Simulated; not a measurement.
# Calculated quadrupolar parameters for ZnCr₂Se₄

The cell is a Materials Project structure (computed, not necessarily an observed phase), ions relaxed with PBE at fixed cell.

Space group Fd-3m:1 (No. 227); a = 10.5417 Å.

| site | Wyckoff | site symmetry | x | y | z |
| --- | --- | --- | --- | --- | --- |
| Zn | 8a | -43m | 0.5000 | 0.5000 | 0.0000 |
| Cr | 16d | .-3m | 0.1250 | 0.1250 | 0.6250 |
| Se | 32e | .3m | 0.6354 | 0.3646 | 0.1354 |

One atom of each set is listed; the run and its k-mesh use a cell of 14 atoms with edges of 7.45, 7.45, 7.45 Å.

The numbers come from a DFT calculation (LDA, plane waves and PAW, scalar-relativistic, collinear spin, 420 eV cutoff, Γ-centred 8×8×8 k-points, Fermi–Dirac smearing 0.05 eV). Start moments as typed (μB): 3 on each Cr, none on the rest.

Conventions: |V_zz| ≥ |V_yy| ≥ |V_xx|, η = (V_xx − V_yy)/V_zz, C_Q = eQV_zz/h.

Zn-67: I = 5/2, Q = 122.0 mb; Cr-53: I = 3/2, Q = -150.0 mb. Nuclear quadrupole moments: year-2017 set (Pyykkö).

```json
{"site": "Zn", "atoms": "2", "first shell": "4 Se at 2.47 Å", "V_xx, V_yy, V_zz (10²¹ V/m²)": "0.00, 0.00, 0.00", "η": "–", "C_Q (MHz)": "0"}
{"site": "Cr", "atoms": "4", "first shell": "6 Se at 2.53 Å", "V_xx, V_yy, V_zz (10²¹ V/m²)": "0.55, 0.55, -1.11", "η": "0.00", "C_Q (MHz)": "4.02"}
{"site": "Se", "atoms": "8", "first shell": "1 Zn at 2.47 Å, 3 Cr at 2.53 Å", "V_xx, V_yy, V_zz (10²¹ V/m²)": "-3.90, -3.90, 7.80", "η": "0.00", "C_Q (MHz)": "–"}
```

An axis of threefold or higher order runs through Cr and Se, so V_zz lies along it and η is zero. Zn sits on a cubic site, where every gradient vanishes.

Se has no stable isotope with a ground-state quadrupole moment in the table, so no C_Q is given.

At this cell the LDA pressure is -6 GPa, so with LDA the cell would shrink if it were relaxed. The run finds no gap above 0.1 eV (a metal, or nearly one), so the gradients can move by 10 % or more with the k-mesh. Semilocal functionals can leave a metal where correlation in the d or f shell opens a gap in the real compound, and that would change the values at and beside Cr. All moments are parallel here, as the start or the cell imposes; many such compounds order antiparallel, where fields and spin densities carried over to other atoms largely cancel. The magnetic order is the one that the run reached from its start moments, not necessarily the measured one.

Time and hardware: the run behind this (14 atoms in its input) took 34 s of wall time on 4 threads of AMD EPYC 9R45 (Zen 5), with a peak memory of 2.1 GiB. Launch command: `dft run input.yaml --threads 4 --pin off --max-ram 10240MiB --backend cpu --events-out ev --progress --plain --runs-dir out`. The host was shared, so the time is rough. The program was a development build.
